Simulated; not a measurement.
## Relaxing an invented MgZn₃Se₃S structure

The calculation used DFT PBE, scalar-relativistic, plane waves, PAW. Cutoff 420 eV, Gaussian smearing, Γ-centred meshes. Cell and atoms relax first on a coarse mesh, the cell is then made exact in the group found at 0.06 to 0.08 Å, and last on a converged mesh; the steps can't lower the symmetry of their start. No spin polarisation.

The guess for MgZn₃Se₃S was proposed by analogy with related compounds (R3m, No. 160). Its size is a guess.

```cif
data_structure
_symmetry_space_group_name_H-M 'R3m:H'
_symmetry_Int_Tables_number 160
_cell_length_a 7.9200
_cell_length_b 7.9200
_cell_length_c 9.7000
_cell_angle_alpha 90.000
_cell_angle_beta 90.000
_cell_angle_gamma 120.000
_cell_volume 526.93
loop_
_atom_site_label
_atom_site_type_symbol
_atom_site_symmetry_multiplicity
_atom_site_Wyckoff_symbol
_atom_site_fract_x
_atom_site_fract_y
_atom_site_fract_z
_atom_site_occupancy
Mg1 Mg 3 a 0.00000 0.00000 0.00000 1
Zn1 Zn 9 b 0.66667 0.83334 0.33334 1
Se1 Se 9 b 0.33334 0.16667 0.41667 1
S1 S 3 a 0.00000 0.00000 0.75000 1
```

The zero of energy is the elements' standard structures at the same level; no fitted shifts are applied.

Question: Which structure results?

Answer: The symmetry stays R3m (No. 160). The volume per atom grows by 6.9 %, from 22.0 to 23.5 Å³. The shortest distance goes from 2.42 Å (Mg–S, Mg–Se and Zn–S) to 2.40 Å (Zn–S). Conventional cell: a = 8.085 Å, c = 9.948 Å. Mg has 1 S at 2.47 Å and 3 Se at 2.56 Å; Zn is surrounded by 1 S at 2.40 Å and 3 Se at 2.48 Å; around Se lie 3 Zn at 2.48 Å and 1 Mg at 2.56 Å; around S lie 3 Zn at 2.40 Å and 1 Mg at 2.47 Å.

Space group R3m:H (No. 160). a = 8.085 Å, b = 8.085 Å, c = 9.948 Å, α = 90.00°, β = 90.00°, γ = 120.00°
```tsv
atom	site	symmetry	x	y	z
Mg	3a	3m	0.3333	0.6667	0.6576
Zn	9b	.m	0.6589	0.8295	0.3357
Se	9b	.m	0.6600	0.8300	0.0864
S	3a	3m	0.3333	0.6667	0.4097
```

Question: Give its energy and gap.

Answer:

- Energy over the elements: −0.864 eV/atom
- Gap on the 6×6×6 mesh of the 8-atom cell: 1.56 eV

The last run used Gaussian smearing of 0.02 eV. Kohn–Sham gaps at this level usually fall short of measured ones. The reference forms of S and Se are held partly by dispersion forces, which this level lacks. A structure relaxed within its symmetry needn't be a true minimum. Another cell of the same search, in P3m1, lies 21 meV/atom lower, so this cell isn't the stable form at this level.

Run times: 3 of the runs behind this (PBE cell relaxation; inputs of 8 atoms) took 17 s to 2.6 min of wall time each, on one thread of Intel Xeon at 2.7 GHz. Launch command: `dft run input.yaml --threads 1 --pin off --max-ram 2560MiB --backend cpu --events-out ev --progress --plain --runs-dir out`. The hosts were shared, and the program was a development build.
